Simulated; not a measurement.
# SnS: a single-point run

Wanted: a converged single-point run for SnS, and a check of what comes out. The structure is shown as the input types it. The cell is built on a prototype (rocksalt) and needn't be the phase found in nature.

Program: an electronic-structure code. Level of theory: density functional or hybrid calculation with the settings of its input, plane waves. These are calculated values, not measurements.

4 further runs of the same task are left out: 1 for a known fault of the program, 3 that didn't finish.

## (1) The starting structure

It takes space group Fm-3m (No. 225, cubic). The conventional cell has a = 5.807 Å, b = 5.807 Å, c = 5.807 Å, α = 90.00°, β = 90.00°, γ = 90.00°. Sn (site symmetry m-3m) has 6 S at 2.90 Å as nearest neighbours. S (site symmetry m-3m) is surrounded by 6 Sn at 2.90 Å.

Coordinates:

```xyz
2
Lattice="0.0000 2.9036 2.9036 2.9036 0.0000 2.9036 2.9036 2.9036 0.0000" Properties=species:S:1:pos:R:3 pbc="T T T"
Sn    0.0000    0.0000    0.0000
S     2.9036    2.9036    2.9036
```

## (2) The calculation

input.yaml reads:

```yaml
crystal:
  lattice:
    - [0.0, 2.9035652039, 2.9035652039]
    - [2.9035652039, 0.0, 2.9035652039]
    - [2.9035652039, 2.9035652039, 0.0]
  atoms:
    - { symbol: Sn, position: [0.0, 0.0, 0.0] }
    - { symbol: S, position: [0.5, 0.5, 0.5] }
kpoints:
  mp_grid: { grid: [6, 6, 6] }
hamiltonian:
  xc: pbe
scf:
  occupations: { method: methfessel_paxton, width: 1.5 }
  n_extra_bands: 4
output:
  forces: true
  stress: true
  eigenvalues: true
```

Command:

```
$ dft run input.yaml --threads 4 --pin off --max-ram 3686MiB --backend cpu --events-out ev --progress --plain --runs-dir out
```

**Question.** How will this run end, and is anything wrong with its input?

This run ends as converged. That alone doesn't make the input a sound one.

The suspect setting: scf.occupations.width is 1.5. The width is far wider than usual, so occupations near the Fermi level are blurred and the entropy term grows.

Run again and compare: set scf.occupations.width to 0.05.

Timing: of two timed runs behind this (inputs of 2 atoms), the shorter needed 1.6 s of wall time and the longer 1.7 s, on 4 threads (processor not recorded). The program was a development build.
